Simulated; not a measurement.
What DFT gives for Rb2ZrCl6

```
Zr Rb Cl
1.0
     0.00000    5.14298    5.14298
     5.14298    0.00000    5.14298
     5.14298    5.14298    0.00000
Zr Rb Cl
1 2 6
Direct
  0.00000 0.00000 0.00000
  0.25000 0.25000 0.25000
  0.75000 0.75000 0.75000
  0.76500 0.23500 0.23500
  0.23500 0.76500 0.23500
  0.23500 0.76500 0.76500
  0.76500 0.23500 0.76500
  0.23500 0.23500 0.76500
  0.76500 0.76500 0.23500
```

Single point with r2SCAN, no spin polarisation. Cutoff 500 eV, PAW datasets, 5×5×5 Γ-centred k mesh, fermi-dirac filling (width 0.1 eV).

(1) Which atom feels the largest force, and which way?

(2) Metal or insulator? Give the gap.

(3) How is the charge shared?

(4) Is the cell too large or too small?

Origin: a known structure type with other elements, at an estimated volume, so it need not be a known compound.

Results:

(1) The largest is on Cl5 (and as large on other atoms): 0.88 eV/Å, components (0.00, 0.88, 0.00). It makes 180° with the line to a nearest neighbour, Zr1 at 2.42 Å, pointing away from it.

(2) The gap is 4.27 eV, indirect (the least direct gap found is 4.29 eV).

(3) Bader charges in e: Rb +0.90, Zr +2.45, Cl -0.71. In the mean Zr gives up most and Cl takes most.

(4) The pressure is 2.0 GPa (compression positive), so with the atoms held at these fractions the cell would first expand; the forces are large, so a full relaxation may end otherwise.

Run time: the run behind this (9 atoms in its input) took 2.3 min on one thread (processor not recorded). The program was a development build.
